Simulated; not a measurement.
Structures of CsNa$_{2}$: which is lowest?

Plane-wave DFT with scalar-relativistic PAW potentials, cutoff 420 eV, Γ-centred meshes chosen by cell and gap, Gaussian smearing with energies taken to zero width. Every cell was relaxed (cell and atoms) in a run of its own, within the symmetry of its start. Functional: PBE.

Relaxed structures (starts from databases or built by putting these elements on another compound's sites):
A. P6/mmm, 3 atoms in the computed cell, a = 6.584 Å, c = 4.779 Å; sites (symmetry × multiplicity) Cs 6/mmm × 1, Na -6m2 × 2; start: built
B. I4_1/amd, 6 atoms in the computed cell, a = 5.925 Å, c = 21.663 Å; sites (symmetry × multiplicity) Cs -4m2 × 4, Na 2mm. × 8; start: built
C. P6_3/mmc, 6 atoms in the computed cell, a = 7.144 Å, c = 8.242 Å; sites (symmetry × multiplicity) Cs -6m2 × 2, Na -3m. × 2 + -6m2 × 2; start: built
D. I4/mcm, 6 atoms in the computed cell, a = 7.077 Å, c = 14.668 Å; sites (symmetry × multiplicity) Cs 422 × 4, Na m.2m × 8; start: built

Question: Rank them by energy. Could pressure change the order?

Answer:
```tsv
structure	group	E − E(lowest) (meV/atom)	V (Å³/atom)	gap on mesh (eV)
A	P6/mmm	0.0	59.81	0.00
D	I4/mcm	4.2	61.23	0.00
B	I4_1/amd	9.5	63.38	0.00
C	P6_3/mmc	45	60.71	0.00
```

A and D are level within the 5 meV/atom that separate runs leave open. The two lowest differ in volume by under 3 %, too little for a first-order estimate of what pressure does to that pair (other pairs aren't weighed here). Other structures may lie lower than all of these, and vibrations aren't counted.

Spin-orbit coupling is left out, which matters for the bands of heavy elements.

Timing: 4 timed runs behind this (PBE cell relaxation; inputs of 3 to 6 atoms) took 31 s to 13 min of wall time each, on one thread of Arm Neoverse V1 or Intel Xeon Platinum 8488C (Sapphire Rapids). Launch command: `dft run input.yaml --threads 1 --pin off --max-ram 2560MiB --backend cpu --events-out ev --progress --plain --runs-dir out`. The hosts were shared, and the program was a development build.
